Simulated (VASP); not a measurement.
Runs of VASP 6.6.1 on C3OH6. The cell holds a molecule in a box, 10 atoms: a = 14.540 Å, b = 15.040 Å, c = 15.540 Å, α = 90.00°, β = 90.00°, γ = 90.00°. 

| task | level | cell | atoms held fixed (from 0) | gap on the mesh (eV) | largest force (eV/Å) |
| --- | --- | --- | --- | --- | --- |
| single point | RPBE+D3(BJ) | as given | - | 3.95 | 0.31 |
| relaxation of the atoms | PBE+D3(BJ) | atoms relaxed | [0] | 3.93 | - |
| single point | RPBE | as given | - | 3.95 | (a) |
| single point | PBE | as given | - | 3.93 | 0.02 |

Alike in all rows: potentials or basis VASP PAW PBE potentials, release 64 (C, O, H); no spin polarisation; k mesh 1 × 1 × 1; cutoff (eV) 400; smearing gaussian 0.01 eV.

**Question.** Estimate the missing entries.

**Answer.** (a) 0.42.

Caveats: the standard files for N, O and F lose accuracy on very short bonds; the PAW data sets were made with another functional, which shifts forces and pressure a little (some runs).

Timing: 4 timed runs behind this (inputs of 10 atoms) took 27 s to 5.9 min of wall time each, on 4 MPI ranks of AMD EPYC 9R45 (Zen 5). The hosts were shared, so the times are rough.
